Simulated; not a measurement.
All numbers below come from an electronic-structure code, DFT PBE, scalar-relativistic, plane waves, PAW. All cells share a 420 eV cutoff and Γ-centred k meshes spaced at most about 0.3 Å⁻¹ (2π included). No spin polarisation.

All energies are static (0 K, no zero-point motion).

Two forms of RbIn3Cl4 were relaxed alike.

A. Space group P-6m2 (No. 187), hexagonal, a = 4.477 Å, c = 15.948 Å. Around Rb lie 6 Cl at 3.30 Å; around In on a site of symmetry -6m2 lie 6 Cl at 3.25 Å; In on a site of symmetry 3m has 6 Cl at 3.25–3.26 Å; Cl on its first site has 3 In at 3.26 Å and 3 Rb at 3.30 Å; around Cl on its second site lie 6 In at 3.25 Å.

B. Space group I4/mmm (No. 139), tetragonal, a = 6.518 Å, c = 13.037 Å. Rb has 6 Cl at 3.26–3.31 Å; around In on a site of symmetry -4m2 lie 6 Cl at 3.26 Å; In on a site of symmetry 4/mmm has 6 Cl at 3.21–3.26 Å; Cl on a site of symmetry mmm is surrounded by 2 Rb at 3.26 Å and 4 In at 3.26 Å; around Cl on a site of symmetry 4mm lie 5 In at 3.21–3.26 Å and 1 Rb at 3.31 Å.

Question: Which is lower in energy, and by how much?

Answer: B is lower, by 28 meV/atom. A has space group P-6m2 (No. 187), 34.6 Å³/atom and a gap of 2.14 eV on its mesh; B has space group I4/mmm (No. 139), 34.6 Å³/atom and a gap of 1.96 eV. Counting Cl atoms around In and Rb (those within 1.25 times the shortest such distance or 1.15 times the sum of covalent radii; the shortest distance is added where it is long for a bond; a slash parts the counts of unlike sites), A has Rb 6, In 6 from 3.2 Å and B has Rb 6, In 6 from 3.2 Å/6 from 3.3 Å. Both come from invented guesses.

Kohn–Sham gaps at this level usually fall short of measured ones. Cells relaxed within their symmetry can be saddle points.
